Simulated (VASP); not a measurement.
# Au: nudged elastic band

Au, slab, 28 atoms in the cell. PBE, nudged elastic band; PAW potentials Au (PBE set).

Path: a Au adatom on Au(100) takes the place of a surface atom, which moves up to the diagonal hollow site; Moving images: 1.

## Input

INCAR.step1:
```
SYSTEM = Au
ALGO = Normal ; EDIFF = 1E-6
EDIFFG = -0.02 ; ENCUT = 250
IBRION = 2 ; ISIF = 2
ISMEAR = 1 ; LASPH = .TRUE.
LCHARG = .FALSE. ; LREAL = .FALSE.
LWAVE = .FALSE. ; NELM = 100
NSW = 100 ; POTIM = 0.5
PREC = Normal ; SIGMA = 0.1
```

INCAR.step3, as INCAR.step1 but for:
```
- EDIFFG = -0.02
- IBRION = 2
- ISIF = 2
- POTIM = 0.5
+ EDIFFG = -0.05
+ IBRION = 1
+ IMAGES = 1
+ POTIM = 0.3
+ SPRING = -5
```

KPOINTS:
```
k-points
0
Gamma
  2 2 1
```

00/POSCAR:
```
Au
1.0
    8.6337737983      0.0000000000      0.0000000000
    0.0000000000      8.6337737983      0.0000000000
    0.0000000000      0.0000000000     19.2400000000
Au
28
Selective dynamics
Direct
    0.0000000000      0.0000000000      0.3118503119  F F F
    0.3333333333      0.0000000000      0.3118503119  F F F
    0.6666666667      0.0000000000      0.3118503119  F F F
    0.0000000000      0.3333333333      0.3118503119  F F F
    0.3333333333      0.3333333333      0.3118503119  F F F
    0.6666666667      0.3333333333      0.3118503119  F F F
    0.0000000000      0.6666666667      0.3118503119  F F F
    0.3333333333      0.6666666667      0.3118503119  F F F
    0.6666666667      0.6666666667      0.3118503119  F F F
    0.1666666667      0.1666666667      0.4227446323  T T T
    0.4991282821      0.1666666667      0.4234055518  T T T
    0.8342050512      0.1666666667      0.4234055518  T T T
    0.1666666667      0.4991282821      0.4234055518  T T T
    0.4993585280      0.4993585280      0.4239392805  T T T
    0.8339748053      0.4993585280      0.4239392805  T T T
    0.1666666667      0.8342050512      0.4234055518  T T T
    0.4993585280      0.8339748053      0.4239392805  T T T
    0.8339748053      0.8339748053      0.4239392805  T T T
    0.9945408977      0.9945408977      0.5359115098  T T T
    0.3387924356      0.9945408977      0.5359115098  T T T
    0.6666666667      0.0002131619      0.5346969047  T T T
    0.9945408977      0.3387924356      0.5359115098  T T T
    0.3387924356      0.3387924356      0.5359115098  T T T
    0.6666666667      0.3331201714      0.5346969047  T T T
    0.0002131619      0.6666666667      0.5346969047  T T T
    0.3331201714      0.6666666667      0.5346969047  T T T
    0.6666666667      0.6666666667      0.5343869535  T T T
    0.1666666667      0.1666666667      0.6290805612  T T T
```

01/POSCAR:
```
Au
1.0
    8.6337737983      0.0000000000      0.0000000000
    0.0000000000      8.6337737983      0.0000000000
    0.0000000000      0.0000000000     19.2400000000
Au
28
Selective dynamics
Direct
    0.0000000000      0.0000000000      0.3118503119  F F F
    0.3333333333      0.0000000000      0.3118503119  F F F
    0.6666666667      0.0000000000      0.3118503119  F F F
    0.0000000000      0.3333333333      0.3118503119  F F F
    0.3333333333      0.3333333333      0.3118503119  F F F
    0.6666666667      0.3333333333      0.3118503119  F F F
    0.0000000000      0.6666666667      0.3118503119  F F F
    0.3333333333      0.6666666667      0.3118503119  F F F
    0.6666666667      0.6666666667      0.3118503119  F F F
    0.1667725807      0.1667725807      0.4227209892  T T T
    0.4995671982      0.1670994104      0.4233000476  T T T
    0.8333689438      0.1664473785      0.4231037892  T T T
    0.1670994104      0.4995671982      0.4233000476  T T T
    0.4998935749      0.4998935749      0.4227210227  T T T
    0.8332976511      0.5002172259      0.4231038048  T T T
    0.1664473785      0.8333689438      0.4231037892  T T T
    0.5002172259      0.8332976511      0.4231038048  T T T
    0.8333208778      0.8333208778      0.4236435475  T T T
    0.9953270338      0.9953270338      0.5345937291  T T T
    0.3394457276      0.9896094649      0.5334029121  T T T
    0.6672362296     -0.0005696579      0.5345679258  T T T
    0.9896094649      0.3394457276      0.5334029121  T T T
    0.4319667722      0.4319667722      0.5896165502  T T T
    0.6770572255      0.3272207102      0.5334028763  T T T
   -0.0005696579      0.6672362296      0.5345679258  T T T
    0.3272207102      0.6770572255      0.5334028763  T T T
    0.6713387305      0.6713387305      0.5345943451  T T T
    0.2346997232      0.2346997232      0.5896165254  T T T
```

02/POSCAR:
```
Au
1.0
    8.6337737983      0.0000000000      0.0000000000
    0.0000000000      8.6337737983      0.0000000000
    0.0000000000      0.0000000000     19.2400000000
Au
28
Selective dynamics
Direct
    0.0000000000      0.0000000000      0.3118503119  F F F
    0.3333333333      0.0000000000      0.3118503119  F F F
    0.6666666667      0.0000000000      0.3118503119  F F F
    0.0000000000      0.3333333333      0.3118503119  F F F
    0.3333333333      0.3333333333      0.3118503119  F F F
    0.6666666667      0.3333333333      0.3118503119  F F F
    0.0000000000      0.6666666667      0.3118503119  F F F
    0.3333333333      0.6666666667      0.3118503119  F F F
    0.6666666667      0.6666666667      0.3118503119  F F F
    0.1673081400      0.1673081400      0.4239392581  T T T
    0.5000000000      0.1675383806      0.4234055463  T T T
    0.8326918600      0.1673081400      0.4239392581  T T T
    0.1675383806      0.5000000000      0.4234055463  T T T
    0.5000000000      0.5000000000      0.4227446632  T T T
    0.8324616194      0.5000000000      0.4234055463  T T T
    0.1673081400      0.8326918600      0.4239392581  T T T
    0.5000000000      0.8324616194      0.4234055463  T T T
    0.8326918600      0.8326918600      0.4239392581  T T T
    1.0000000000      1.0000000000      0.5343869553  T T T
    0.3335464773      1.0000000000      0.5346969074  T T T
    0.6664535227      0.0000000000      0.5346969074  T T T
    1.0000000000      0.3335464773      0.5346969074  T T T
    0.5000000000      0.5000000000      0.6290804786  T T T
    0.6721258096      0.3278741904      0.5359114839  T T T
    0.0000000000      0.6664535227      0.5346969074  T T T
    0.3278741904      0.6721258096      0.5359114839  T T T
    0.6721258096      0.6721258096      0.5359114839  T T T
    0.3278741904      0.3278741904      0.5359114839  T T T
```

POSCAR.step1:
```
Au
1.0
    8.6337737983      0.0000000000      0.0000000000
    0.0000000000      8.6337737983      0.0000000000
    0.0000000000      0.0000000000     19.2400000000
Au
28
Selective dynamics
Direct
    0.0000000000      0.0000000000      0.3118503119  F F F
    0.3333333333      0.0000000000      0.3118503119  F F F
    0.6666666667      0.0000000000      0.3118503119  F F F
    0.0000000000      0.3333333333      0.3118503119  F F F
    0.3333333333      0.3333333333      0.3118503119  F F F
    0.6666666667      0.3333333333      0.3118503119  F F F
    0.0000000000      0.6666666667      0.3118503119  F F F
    0.3333333333      0.6666666667      0.3118503119  F F F
    0.6666666667      0.6666666667      0.3118503119  F F F
    0.1666666667      0.1666666667      0.4176195426  T T T
    0.5000000000      0.1666666667      0.4176195426  T T T
    0.8333333333      0.1666666667      0.4176195426  T T T
    0.1666666667      0.5000000000      0.4176195426  T T T
    0.5000000000      0.5000000000      0.4176195426  T T T
    0.8333333333      0.5000000000      0.4176195426  T T T
    0.1666666667      0.8333333333      0.4176195426  T T T
    0.5000000000      0.8333333333      0.4176195426  T T T
    0.8333333333      0.8333333333      0.4176195426  T T T
    0.0000000000      0.0000000000      0.5233887734  T T T
    0.3333333333      0.0000000000      0.5233887734  T T T
    0.6666666667      0.0000000000      0.5233887734  T T T
    0.0000000000      0.3333333333      0.5233887734  T T T
    0.3333333333      0.3333333333      0.5233887734  T T T
    0.6666666667      0.3333333333      0.5233887734  T T T
    0.0000000000      0.6666666667      0.5233887734  T T T
    0.3333333333      0.6666666667      0.5233887734  T T T
    0.6666666667      0.6666666667      0.5233887734  T T T
    0.1666666667      0.1666666667      0.6128734275  T T T
```

POSCAR.step2:
```
Au
1.0
    8.6337737983      0.0000000000      0.0000000000
    0.0000000000      8.6337737983      0.0000000000
    0.0000000000      0.0000000000     19.2400000000
Au
28
Selective dynamics
Direct
    0.0000000000      0.0000000000      0.3118503119  F F F
    0.3333333333      0.0000000000      0.3118503119  F F F
    0.6666666667      0.0000000000      0.3118503119  F F F
    0.0000000000      0.3333333333      0.3118503119  F F F
    0.3333333333      0.3333333333      0.3118503119  F F F
    0.6666666667      0.3333333333      0.3118503119  F F F
    0.0000000000      0.6666666667      0.3118503119  F F F
    0.3333333333      0.6666666667      0.3118503119  F F F
    0.6666666667      0.6666666667      0.3118503119  F F F
    0.1666666667      0.1666666667      0.4176195426  T T T
    0.5000000000      0.1666666667      0.4176195426  T T T
    0.8333333333      0.1666666667      0.4176195426  T T T
    0.1666666667      0.5000000000      0.4176195426  T T T
    0.5000000000      0.5000000000      0.4176195426  T T T
    0.8333333333      0.5000000000      0.4176195426  T T T
    0.1666666667      0.8333333333      0.4176195426  T T T
    0.5000000000      0.8333333333      0.4176195426  T T T
    0.8333333333      0.8333333333      0.4176195426  T T T
    0.0000000000      0.0000000000      0.5233887734  T T T
    0.3333333333      0.0000000000      0.5233887734  T T T
    0.6666666667      0.0000000000      0.5233887734  T T T
    0.0000000000      0.3333333333      0.5233887734  T T T
    0.5000000000      0.5000000000      0.6128734275  T T T
    0.6666666667      0.3333333333      0.5233887734  T T T
    0.0000000000      0.6666666667      0.5233887734  T T T
    0.3333333333      0.6666666667      0.5233887734  T T T
    0.6666666667      0.6666666667      0.5233887734  T T T
    0.3333333333      0.3333333333      0.5233887734  T T T
```

Commands (each step's output is kept before the next begins):
```
cat potpaw_PBE.64/Au/POTCAR > POTCAR
cp INCAR.step1 INCAR
cp POSCAR.step1 POSCAR
mpirun -np 8 vasp_std > vasp.out
cp POSCAR.step2 POSCAR
mpirun -np 8 vasp_std > vasp.out
# 00 and 02 hold the relaxed ends; the images between are interpolated (pair-distance (IDPP))
cp INCAR.step3 INCAR
mpirun -np 8 vasp_std > vasp.out
```

## Result

- Barrier (eV): 0.343
- Barrier of the reverse step (eV): 0.343
- Energy of the second end over the first (eV): 0.000
- Top of the path (share of its length): 0.50
- Length of the path (Å): 4.23
- Steps of the band: 16
- Ionic steps, all stages: 54
- Electronic steps, all stages: 532

Energy along the relaxed band:

| Image | Distance along the path (Å) | Energy above the first end (eV) | Slope along the path (eV/Å) | Largest force across the path (eV/Å) |
|---|---|---|---|---|
| 0 | 0.000 | 0.000 | relaxed end |  |
| 1 | 2.114 | 0.343 | 0.000 | 0.049 |
| 2 | 4.228 | 0.000 | relaxed end |  |

The slab is face-centred cubic Au(100), in-plane cell 8.63 × 8.63 Å, with 2 × 2 k points.

The two ends have the same energy within 0.01 eV.

Limits: the slab is thin and the surface cell small, so the value carries both errors; a single image in the middle can't show two humps with a dip between them, and says nothing of the springs.

VASP 6.6.1 took 2768 s on 8 cores (Intel Xeon Platinum 8488C (Sapphire Rapids)), a shared host.
